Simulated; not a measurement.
# OsPt: can entropy hold this alloy together?

Method: DFT PBE, scalar-relativistic, plane waves, PAW.

Cutoff 420 eV; k points 6×6×6 on the computed 20-atom cell (Γ-centred); Gaussian smearing, width 0.10 eV; no spin polarisation.

Cells of 20 atoms on a fcc lattice, 10 Pt, 10 Os, each occupation relaxed without symmetry on a coarser mesh and computed once more. α is the first-shell Warren–Cowley parameter of unlike pairs (negative: unlike neighbours in excess, 0: random). ΔH counts from the elements in their standard crystals. 1 further cell, whose relaxation didn't end, left large forces or left the lattice, is left out.

```
cell     α  ΔH (meV/atom) V (Å³/atom) rms shift from sites (Å)
   1  0.00            107        14.95                      0.07
   2  0.07            103        14.95                      0.07
```

Task: Weigh the mixing energy against the ideal entropy.

Result: Ideal mixing gives S = −k_B Σ x ln x = 0.693 k_B per atom (5.8 J/(mol K)), worth 60 meV/atom at 1000 K. The cell nearest to random, 1, has ΔH = 107 meV/atom. Against the pure elements it breaks even at T = ΔH/S = 1790 K; above that the solution beats the pure elements, but parting into two partly mixed solutions pays up to a higher temperature (2ΔH/k_B, 1.4 times as high, for a regular binary solution at equal shares), and compounds may beat both. ΔH includes the cost of putting the elements on this lattice where they prefer another, and what the coarser relaxation leaves, which can only raise it; vibrational entropy is left out. An error of 8 meV/atom in ΔH, as mesh and relaxation can leave, moves such a temperature by 130 K.

The final mesh leaves forces up to 0.05 eV/Å and stresses up to 0.3 GPa.

Spin–orbit coupling is left out, which can shift energies with elements as heavy as these.

Cost: 5 runs of about 79 core-minutes in all (earlier runs that led there not counted), on Arm Neoverse V1 (shared hosts).